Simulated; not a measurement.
These are results of an electronic-structure code, DFT PBE, scalar-relativistic, plane waves, PAW, and for the lanthanide a 4f-in-core norm-conserving potential, not measurements. Settings: cutoff 660 eV, Γ-centred meshes spaced at most about 0.3 Å⁻¹, and about 0.25 Å⁻¹ or finer for metals (2π included), Gaussian smearing. No spin polarisation in the final relaxations.

Temperature and zero-point effects are left out. All come from trial cells, and lower structures may exist.

Question: Which of these relaxed structures of LiPrP3 is the lowest in energy?
A.

Space group Pm-3m (No. 221). a = 4.525 Å, b = 4.525 Å, c = 4.525 Å, α = 90.00°, β = 90.00°, γ = 90.00°
```tsv
atom	site	symmetry	x	y	z
Li	1a	m-3m	0.0000	0.0000	0.0000
Pr	1b	m-3m	0.5000	0.5000	0.5000
P	3d	4/mm.m	0.5000	0.0000	0.0000
```

B.

Space group P-6m2 (No. 187). a = 5.716 Å, b = 5.716 Å, c = 3.929 Å, α = 90.00°, β = 90.00°, γ = 120.00°
```csv
atom,site,symmetry,x,y,z
Li,1b,-6m2,0.0000,0.0000,0.5000
Pr,1e,-6m2,0.6667,0.3333,0.0000
P,3j,mm2,0.1993,0.8007,0.0000
```

C.

Space group P6/mmm (No. 191). a = 5.565 Å, b = 5.565 Å, c = 6.626 Å, α = 90.00°, β = 90.00°, γ = 120.00°
```csv
atom,site,symmetry,x,y,z
Li,1a,6/mmm,0.0000,0.0000,0.0000
Pr,1b,6/mmm,0.0000,0.0000,0.5000
P,3g,mmm,0.5000,0.0000,0.5000
```

D.

Space group Pm-3m (No. 221). a = 5.474 Å, b = 5.474 Å, c = 5.474 Å, α = 90.00°, β = 90.00°, γ = 90.00°
| atom | site | symmetry | x | y | z |
| --- | --- | --- | --- | --- | --- |
| Li | 1a | m-3m | 0.0000 | 0.0000 | 0.0000 |
| Pr | 1b | m-3m | 0.5000 | 0.5000 | 0.5000 |
| P | 3c | 4/mm.m | 0.5000 | 0.0000 | 0.5000 |

Answer: B. It has space group P-6m2 (No. 187); the next, A, with the cubic perovskite type, space group Pm-3m (No. 221), lies 145 meV/atom higher. Counting P atoms around Li and Pr (those within 1.25 times the shortest such distance or 1.15 times the sum of covalent radii, 1.27 where that leaves under three; the shortest distance is added where it exceeds 1.18 times the sum of covalent radii), the lowest has Li 6 from 2.8 Å, Pr 6 and the next has Li 6, Pr 12. The lowest holds P–P units of three or more atoms (shortest 2.30 Å); in the next the shortest P–P distance is 3.20 Å.

In P-6m2, Pm-3m at 18.5 Å³/atom, P6/mmm, Pm-3m at 32.8 Å³/atom an odd number of valence electrons (the lanthanide is held trivalent, its 4f shell in the core) allows no gap without spin; another valence of the lanthanide, a larger cell or a magnetic state could open one. Cells relaxed within their symmetry can be saddle points. Some structure types and database cells were kept out of the candidates from the start, so a known form may be missing.

The lanthanide is trivalent by construction, without f bands, f moments or other valences.

Timing: 4 of the runs behind this (PBE cell relaxation; inputs of 5 atoms) took 53 s to 8.1 min of wall time each, on one thread of Intel Xeon at 2.5 GHz (Skylake/Cascade Lake). Launch command: `dft run input.yaml --threads 1 --pin off --max-ram 2560MiB --backend cpu --events-out ev --progress --plain --runs-dir out`. The hosts were shared with other jobs. The program was a development build.
